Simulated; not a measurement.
All numbers below come from DFT PBE, scalar-relativistic, plane waves, PAW. All cells share a 420 eV cutoff and Γ-centred k meshes spaced about 0.3 Å⁻¹ or finer (0.25 for metals, 2π included). No spin polarisation.

Temperature and zero-point effects are left out.

Compare these two cells of Al2In3Sb2P, each relaxed at this level.

A.

```
CELL_PARAMETERS angstrom
-2.86663 2.86663 6.18227
2.86663 -2.86663 6.18227
2.86663 2.86663 -6.18227
ATOMIC_POSITIONS crystal
Al 0.30331 0.30331 0.00000
Al 0.69669 0.69669 0.00000
In 0.00000 0.00000 0.00000
In 0.50000 0.00000 0.50000
In 0.00000 0.50000 0.50000
Sb 0.75000 0.25000 0.50000
Sb 0.25000 0.75000 0.50000
P 0.50000 0.50000 0.00000
```

B.

```
CELL_PARAMETERS angstrom
4.55618 0.00000 0.00000
-2.27809 3.94577 0.00000
0.00000 0.00000 13.90322
ATOMIC_POSITIONS crystal
Al 0.00000 0.00000 0.82492
Al 0.00000 0.00000 0.17508
In 0.33333 0.66667 0.38472
In 0.33333 0.66667 0.61528
In 0.66667 0.33333 0.00000
Sb 0.66667 0.33333 0.75977
Sb 0.66667 0.33333 0.24023
P 0.00000 0.00000 0.00000
```

Question: Which is lower in energy, and by how much?

Answer: A is lower, by 7 meV/atom. A has space group I4/mmm (No. 139), 25.4 Å³/atom and no gap on its mesh; B has space group P-6m2 (No. 187), 31.2 Å³/atom and no gap. Counting P or Sb atoms around Al and In (for each partner element, those within 1.25 times its shortest distance or 1.15 times the sum of covalent radii, where it is the nearest in units of that sum or under 1.3; the shortest distance is added where it exceeds 1.18 times the sum of covalent radii; a slash parts the counts of unlike sites), A has Al 5, In 4/8 from 4.2 Å and B has Al 4, In 3/5. The denser one is the lower, and pressure would at first widen the difference. Even the lower one lies +0.06 eV/atom against the reference forms of the elements (uncorrected), so neither is stable at this level. In A, Al is surrounded by 1 P at 2.43 Å and 4 Sb at 2.94 Å; In on a site of symmetry 4/mmm has 4 In at 2.87 Å; Sb is surrounded by 4 Al at 2.94 Å and 2 In at 3.09 Å; P has 2 Al at 2.43 Å and 4 In at 2.87 Å; 1 more site not described. In B, Al has 1 P at 2.43 Å and 3 Sb at 2.78 Å; In on a site of symmetry 3m is surrounded by 1 In at 3.21 Å and 3 Sb at 3.31 Å; Sb is surrounded by 3 Al at 2.78 Å and 4 In at 3.31–3.34 Å; P is surrounded by 2 Al at 2.43 Å and 3 In at 2.63 Å; 1 more site not described. Both come from trial cells of a structure search, whose lowest cell (P-4m2, 30.2 Å³/atom) lies 152 meV/atom below the lower of the two.

For metals, differences of a few meV/atom aren't resolved. Spin–orbit coupling, which can matter for Sb, is left out. Cells relaxed within their symmetry can be saddle points. Some structure types and database cells were kept out of the candidates from the start, so a known form may be missing.

Cost: 3 of the runs behind this (PBE cell relaxation; inputs of 8 atoms) needed 2 to 7.3 min of wall time each, on one thread of Intel Xeon Platinum 8488C (Sapphire Rapids). Launch command: `dft run input.yaml --threads 1 --pin off --max-ram 2560MiB --backend cpu --events-out ev --progress --plain --runs-dir out`. The hosts were shared, so the times are rough. The program was a development build.
